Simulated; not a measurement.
# HgF2: the band gap up the ladder of functionals

One table from this session's results is given with a row withheld; the runs are named, their logs left out.

The runs shown are made with an electronic-structure code. PAW datasets, plane waves. No spin polarisation. The prototype was imposed, so other structures may be more stable.

### The structure to begin with

The cell was relaxed beforehand with r2SCAN.

The sheet's in-plane cell has a = 3.642 Å, b = 3.642 Å (γ = 120.0°), and its outermost atoms lie 1.95 Å apart along the normal. Near Hg stand 6 F at 2.32 Å; near F stand 3 Hg at 2.32 Å.

Structure file:

```xyz
3
Lattice="3.6416 0.0000 0.0000 -1.8208 3.1537 0.0000 0.0000 0.0000 28.0274" Properties=species:S:1:pos:R:3 pbc="T T F"
Hg    0.0000    0.0000    9.0000
F     0.0000    2.1025    9.9758
F     1.8208    1.0512    8.0242
```
The sheet repeats along a and b alone.

The first run:

input.yaml reads:

```yaml
crystal:
  lattice:
    - [3.6415783796, 0.0, 0.0]
    - [-1.8207891898, 3.1536993866, 0.0]
    - [0.0, 0.0, 28.027392808]
  atoms:
    - { symbol: Hg, position: [0.0, 0.0, 0.3211144205] }
    - { symbol: F, position: [0.3333333333, 0.6666666667, 0.3559302898] }
    - { symbol: F, position: [0.6666666667, 0.3333333333, 0.2862985512] }
  periodic: [true, true, false]
kpoints:
  mp_grid: { grid: [12, 12, 1] }
  band_path:
    path:
      - [0, 0, 0]
      - [0.5, 0, 0]
      - [0.3333333333333, 0.3333333333333, 0]
      - [0, 0, 0]
    npoints: 10
hamiltonian:
  xc: pbe
scf:
  occupations: { method: fermi_dirac, width: 0.02 }
  n_extra_bands: 4
output:
  forces: true
  stress: true
  eigenvalues: true
```

The run is started by

```
$ dft run input.yaml --threads 2 --pin off --max-ram 29491MiB --backend cpu --events-out ev --progress --plain --runs-dir out
```

Steps of the session up to this table: Band structure with PBE; r2SCAN at the same geometry; Single point with HSE06; Single point with PBE+SOC; Single point with PBE0; Single point with LDA; HSE06+SOC; Hartree-Fock at the same geometry; r2SCAN0.

One of the session's tables, all rows but one given; the rest of the session is left out.

| level | gap (eV) |
| --- | --- |
| PBE | 1.85 |
| r2SCAN | 2.32 |
| HSE06 | 3.62 |
| PBE+SOC | 1.59 |
| PBE0 | 4.38 |
| LDA | 1.71 |
| HSE06+SOC | 3.36 |
| Hartree-Fock | ? |
| r2SCAN0 | 4.75 |

Estimate the missing values for Hartree-Fock.

As computed: gap (eV): 12.88. In the column «gap (eV)» it is the highest.

Meshes: PBE 12×12×1, r2SCAN 12×12×1, HSE06 6×6×1, PBE+SOC 12×12×1, PBE0 6×6×1, LDA 12×12×1, HSE06+SOC 6×6×1, Hartree-Fock 6×6×1, r2SCAN0 6×6×1

What this shows: PBE+SOC gives the least gap, 1.59 eV, and Hartree-Fock the largest, 12.88 eV. PBE reaches 51 % of the HSE06 value, and r2SCAN 64 %. PBE0 lies 0.76 eV above HSE06, which differs from it by screening the long-range exchange.

Limits of these values: Warnings in the runs' records: stress exchange threshold loose, stress scf threshold loose, xc potential rough in thin density.

Timing: 9 timed runs behind this (inputs of 3 atoms) took 4.8 to 54 s of wall time each (median 31 s), on 2 threads of AMD EPYC 7R13 (Zen 3), plus one NVIDIA H100 GPU for 6 of the runs. For example: LDA single point, 4.8 s on 2 threads; PBE band structure, 5.2 s on 2 threads; r2SCAN single point, 11 s on 2 threads; PBE0 single point, 31 s on one NVIDIA H100 GPU, with 2 threads; HSE06 single point, 34 s on one NVIDIA H100 GPU, with 2 threads; r2SCAN0 single point, 40 s on one NVIDIA H100 GPU, with 2 threads. The times give a sense of scale, and aren't a controlled comparison. The hosts were shared, and the program was a development build.
